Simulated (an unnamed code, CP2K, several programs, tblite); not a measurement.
Energy against volume for AlBP2, ordered on the zincblende lattice (P-4m2) with 4 atoms a cell, at fixed shape and fractional coordinates, computed by several methods (PBE and r2SCAN, where shown, with plane waves in the unnamed code); the cell shown is that of r2SCAN. With free coordinates or axes held, a curve is too stiff, and on another method's shape its minimum isn't the method's own volume. Space group P-4m2 (No. 115), tetragonal; conventional cell a = 3.492 Å, c = 5.214 Å, 15.89 Å³ an atom. Around B lie 4 P at 2.06 Å; around P lie 2 B at 2.06 Å and 2 Al at 2.31 Å; around Al lie 4 P at 2.31 Å. No spin polarisation and no zero-point or thermal motion; the cell was built from a prototype and may be hypothetical. Energies count from each curve's lowest point; fits are third-order Birch-Murnaghan.

```cif
data_structure
_symmetry_space_group_name_H-M 'P-4m2'
_symmetry_Int_Tables_number 115
_cell_length_a 3.4921
_cell_length_b 3.4921
_cell_length_c 5.2136
_cell_angle_alpha 90.000
_cell_angle_beta 90.000
_cell_angle_gamma 90.000
_cell_volume 63.58
loop_
_atom_site_label
_atom_site_type_symbol
_atom_site_symmetry_multiplicity
_atom_site_Wyckoff_symbol
_atom_site_fract_x
_atom_site_fract_y
_atom_site_fract_z
_atom_site_occupancy
B1 B 1 a 0.00000 0.00000 0.00000 1
P1 P 2 g 0.00000 0.50000 0.20914 1
Al1 Al 1 c 0.50000 0.50000 0.50000 1
```

Q: r2SCAN, on the shape of its own relaxed cell, gives
```
V (Å³/atom)  E (meV/atom)
     14.941         23.64
     15.418          5.63
     15.895          0.00
     16.372          5.03
     16.848         19.25
```
What equilibrium volume and bulk modulus follow?

A: V₀ = 15.90 Å³ an atom and B₀ = 119 GPa.

Q: GFN2-xTB (tblite), on the shape of the cell shown, as a cluster of 72 atoms at the zone centre, gives

| V (Å³/atom) | E (meV/atom) |
| --- | --- |
| 13.987 | 162.68 |
| 14.941 | 52.83 |
| 15.895 | 4.51 |
| 16.848 | 0.00 |
| 17.802 | 27.16 |

What equilibrium volume and bulk modulus follow?

A: V₀ = 16.48 Å³ an atom and B₀ = 103 GPa.

Q: light PBE (260 eV and a coarse mesh), on the shape of the cell shown, gives
```tsv
V (Å³/atom)	E (meV/atom)
14.623	55.59
15.259	16.05
15.895	0.00
16.530	1.69
17.166	19.53
17.802	50.60
```
What equilibrium volume and bulk modulus follow?

A: V₀ = 16.13 Å³ an atom and B₀ = 112 GPa.

Q: PBE/DZVP (CP2K), on the shape of the cell shown, gives
```tsv
V (Å³/atom)	E (meV/atom)
13.987	116.67
14.941	30.29
15.895	0.00
16.848	11.45
17.802	53.90
```
What equilibrium volume and bulk modulus follow?

A: V₀ = 16.07 Å³ an atom and B₀ = 111 GPa.

Q: PBE/SZV (CP2K), on the shape of the cell shown, gives
```csv
V (Å³/atom),E (meV/atom)
13.987,246.62
14.941,103.19
15.895,26.51
16.848,0.00
17.802,11.33
```
What equilibrium volume and bulk modulus follow?

A: V₀ = 17.00 Å³ an atom and B₀ = 108 GPa.

Wall-clock times, where recorded: PBE single point in the unnamed code (6 runs, 4 atoms), 0.47 to 0.65 s each on 2 threads; r2SCAN single point in the unnamed code (5 runs, 4 atoms), 4 to 4.1 s each on 2 threads. They ran on Arm Neoverse V1. The times give a sense of scale, and aren't a controlled comparison. The hosts were shared with other jobs. The unnamed code was a development build.
